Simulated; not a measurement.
A relaxation of cell and atoms of InSb (honeycomb monolayer) with a plane-wave code, at the level r2SCAN. The starting cell comes from a relaxation with PBE.

```yaml
crystal:
  lattice:
    - [4.6778049824, 0.0, 0.0]
    - [-2.3389024912, 4.0510979487, 0.0]
    - [0.0, 0.0, 24.6]
  atoms:
    - { symbol: In, position: [0.3333333333, 0.6666666667, 0.3178028761] }
    - { symbol: Sb, position: [0.6666666667, 0.3333333333, 0.3488637906] }
  periodic: [true, true, false]
kpoints:
  mp_grid: { grid: [6, 6, 1] }
hamiltonian:
  xc: r2scan
scf:
  occupations: { method: fermi_dirac, width: 0.02 }
relax:
  f_tol: 0.005
  cell: {}
output:
  write_density: true
  write_potential: true
  elf: true
  volumetric_format: npy
```

The trajectory has 5 recorded frames, each with fractional positions and then forces in eV/Å along x, y and z. The last, and any step after a large change of cell, is solved on a basis re-selected at its cell; pressure is positive in compression.

Step 1: energy 0.0 meV/atom from step 1, largest force component 0.170 eV/Å; a = 4.678 Å, b = 4.678 Å, c = 24.600 Å, α = 90.00°, β = 90.00°, γ = 120.00°
```
In 0.3333 0.6667 0.3178     0.000   0.000   0.170
Sb 0.6667 0.3333 0.3489     0.000   0.000  -0.170
```

Question: How does the relaxation go on, and where does it end?

Answer:
Step 2: energy -3.9 meV/atom from step 1, largest force component 0.114 eV/Å; a = 4.650 Å, b = 4.650 Å, c = 24.600 Å, α = 90.00°, β = 90.00°, γ = 120.00°
```
In 0.3333 0.6667 0.3201     0.000   0.000  -0.114
Sb 0.6667 0.3333 0.3465     0.000   0.000   0.114
```

Step 3: energy -5.9 meV/atom from step 1, largest force component 0.021 eV/Å; a = 4.640 Å, b = 4.640 Å, c = 24.600 Å, α = 90.00°, β = 90.00°, γ = 120.00°
```
In 0.3333 0.6667 0.3191     0.000   0.000  -0.021
Sb 0.6667 0.3333 0.3476     0.000   0.000   0.021
```

Step 4: energy -6.1 meV/atom from step 1, largest force component 0.004 eV/Å; a = 4.630 Å, b = 4.630 Å, c = 24.600 Å, α = 90.00°, β = 90.00°, γ = 120.00°
```
In 0.3333 0.6667 0.3187     0.000   0.000   0.004
Sb 0.6667 0.3333 0.3480     0.000   0.000  -0.004
```

Step 5: energy -6.1 meV/atom from step 1, largest force component 0.004 eV/Å; a = 4.630 Å, b = 4.630 Å, c = 24.600 Å, α = 90.00°, β = 90.00°, γ = 120.00°
```
In 0.3333 0.6667 0.3187     0.000   0.000   0.004
Sb 0.6667 0.3333 0.3480     0.000   0.000  -0.004
```

In 4 steps the area changed by -2.0 %; between the first SCF and the last, each on a basis chosen for its cell, the energy fell by 6.1 meV an atom. Final cell: in-plane lattice: a = 4.630 Å, b = 4.630 Å, γ = 120.0°; thickness between the outer nuclei 0.72 Å. Around In lie 3 Sb at 2.77 Å; around Sb lie 3 In at 2.77 Å.

Wall time 24 s on 1 × NVIDIA H100 80GB HBM3 with 2 threads of AMD EPYC 7R13 Processor (Zen 3), on a shared host, load about 1.9 per core; peak host memory 1.9 GiB.

These are computed values for a spin-unpolarised cell that may be hypothetical; none is a measurement.
